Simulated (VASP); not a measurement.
# GaAs: equation of state

GaAs, F-43m (no. 216), 2 atoms in the cell. RevPBE; PAW potentials As, Ga_d (PBE set).

What the run is for: equation of state; Volumes (times the given one): 0.91, 0.94, 0.97, 1, 1.03, 1.06, 1.09.

## Input

INCAR:
```
ALGO = Normal ; EDIFF = 1E-7
EFERMI = MIDGAP ; ENCUT = 600
GGA = RE ; GGA_COMPAT = F
ISIF = 2 ; ISMEAR = 0
LASPH = T ; LCHARG = F
LREAL = F ; LWAVE = F
NELM = 120 ; NSW = 0
PREC = Accurate ; SIGMA = 0.03
```

KPOINTS:
```
Automatic mesh
0
Gamma
  11 11 11
  0 0 0
```

POSCAR.step1:
```
GaAs
1.0
    0.0000000000      2.7393649525      2.7393649525
    2.7393649525      0.0000000000      2.7393649525
    2.7393649525      2.7393649525      0.0000000000
As Ga
1 1
Direct
    0.7500000000      0.7500000000      0.7500000000
    0.0000000000      0.0000000000      0.0000000000
```

POSCAR.step2:
```
GaAs
1.0
    0.0000000000      2.7691429914      2.7691429914
    2.7691429914      0.0000000000      2.7691429914
    2.7691429914      2.7691429914      0.0000000000
As Ga
1 1
Direct
    0.7500000000      0.7500000000      0.7500000000
    0.0000000000      0.0000000000      0.0000000000
```

POSCAR.step3:
```
GaAs
1.0
    0.0000000000      2.7982940072      2.7982940072
    2.7982940072      0.0000000000      2.7982940072
    2.7982940072      2.7982940072      0.0000000000
As Ga
1 1
Direct
    0.7500000000      0.7500000000      0.7500000000
    0.0000000000      0.0000000000      0.0000000000
```

POSCAR.step4:
```
GaAs
1.0
    0.0000000000      2.8268500000      2.8268500000
    2.8268500000      0.0000000000      2.8268500000
    2.8268500000      2.8268500000      0.0000000000
As Ga
1 1
Direct
    0.7500000000      0.7500000000      0.7500000000
    0.0000000000      0.0000000000      0.0000000000
```

POSCAR.step5:
```
GaAs
1.0
    0.0000000000      2.8548404342      2.8548404342
    2.8548404342      0.0000000000      2.8548404342
    2.8548404342      2.8548404342      0.0000000000
As Ga
1 1
Direct
    0.7500000000      0.7500000000      0.7500000000
    0.0000000000      0.0000000000      0.0000000000
```

POSCAR.step6:
```
GaAs
1.0
    0.0000000000      2.8822925071      2.8822925071
    2.8822925071      0.0000000000      2.8822925071
    2.8822925071      2.8822925071      0.0000000000
As Ga
1 1
Direct
    0.7500000000      0.7500000000      0.7500000000
    0.0000000000      0.0000000000      0.0000000000
```

POSCAR.step7:
```
GaAs
1.0
    0.0000000000      2.9092313816      2.9092313816
    2.9092313816      0.0000000000      2.9092313816
    2.9092313816      2.9092313816      0.0000000000
As Ga
1 1
Direct
    0.7500000000      0.7500000000      0.7500000000
    0.0000000000      0.0000000000      0.0000000000
```

Commands (each step's output is kept before the next begins):
```
cat potpaw_PBE.64/As/POTCAR potpaw_PBE.64/Ga_d/POTCAR > POTCAR
cp POSCAR.step1 POSCAR
mpirun -np 1 vasp_std > vasp.out
cp POSCAR.step2 POSCAR
mpirun -np 1 vasp_std > vasp.out
cp POSCAR.step3 POSCAR
mpirun -np 1 vasp_std > vasp.out
cp POSCAR.step4 POSCAR
mpirun -np 1 vasp_std > vasp.out
cp POSCAR.step5 POSCAR
mpirun -np 1 vasp_std > vasp.out
cp POSCAR.step6 POSCAR
mpirun -np 1 vasp_std > vasp.out
cp POSCAR.step7 POSCAR
mpirun -np 1 vasp_std > vasp.out
```

## Result

- Equilibrium volume (A^3/atom): 24.289
- Bulk modulus (GPa): 56.8
- Pressure derivative of the modulus: 4.6
- Volume at zero printed pressure (A^3/atom): 24.292

Energy over volume:

| Volume (A^3/atom) | Energy (eV/atom) | Pressure (GPa) |
|---|---|---|
| 20.5565 | -3.71017 | 13.95 |
| 21.2342 | -3.76160 | 10.43 |
| 21.9119 | -3.79926 | 7.43 |
| 22.5896 | -3.82516 | 4.86 |
| 23.2673 | -3.84105 | 2.68 |
| 23.9450 | -3.84842 | 0.82 |
| 24.6226 | -3.84853 | -0.73 |

VASP 6.6.1 took 203 s on 1 core (Intel Xeon Platinum 8488C (Sapphire Rapids)), a shared host.
